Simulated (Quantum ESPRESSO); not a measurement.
CuO under changes of volume

One of the cells (11.721 Å³/atom); the others are scaled copies at fixed shape and fractional positions:

```
CELL_PARAMETERS angstrom
3.17550 0.00000 0.00000
0.00000 3.17550 0.00000
0.00000 0.00000 4.64953
ATOMIC_POSITIONS crystal
Cu 0.00000 0.00000 0.00000
Cu 0.50000 0.50000 0.00000
O 0.50000 0.00000 0.26700
O 0.00000 0.50000 0.73300
```

The cell was built by a generator and needn't be a form met in nature.

* Program: Quantum ESPRESSO 7.5
* Functional: PBE
* Potentials or basis: SSSP 1.3 efficiency PBE
* Cutoff: 748 eV
* Density cutoff: 5987 eV
* k mesh: 8 × 8 × 6
* Occupations: fermi-dirac, width 0.05 eV
* Spin: no spin polarisation

```tsv
volume (Å³/atom)	energy over the lowest point (meV/atom)	pressure (GPa)	largest force (eV/Å)
11.018	154.91	29.8	0.058
11.252	114.42	25.0	0.358
11.487	?	?	?
11.721	52.84	16.8	0.884
11.956	30.49	13.3	1.114
12.190	13.04	10.1	1.326
12.424	0.00	7.2	1.520
```

**Question.** What does the run at 11.487 Å³/atom give?

**Answer.** Energy over the lowest point 80.61 meV/atom; pressure 20.7 GPa; largest force 0.632 eV/Å.

Worked out: A Birch-Murnaghan fit of order 3 (a polynomial in V^(-2/3)) to the other rows has no minimum within the range. It gives 80.54 meV/atom at 11.487 Å³/atom, against the run's 80.61, and -dE/dV = 21.0 GPa, against 20.7.

Energies are extrapolated to zero smearing.

Caveats: the run has no spin polarisation; forces of over 1 eV/Å show positions far from the minimum, so gaps and moduli don't describe the material at rest (some runs).

Time and hardware: 7 timed runs behind this (PBE single point; inputs of 4 atoms) took 48 to 52 s of wall time each (median 49 s), on one thread of Arm Neoverse V2. Launch command: `OMP_NUM_THREADS=1 pw.x -in pw.in > pw.out`. The hosts were shared, so the times are rough.
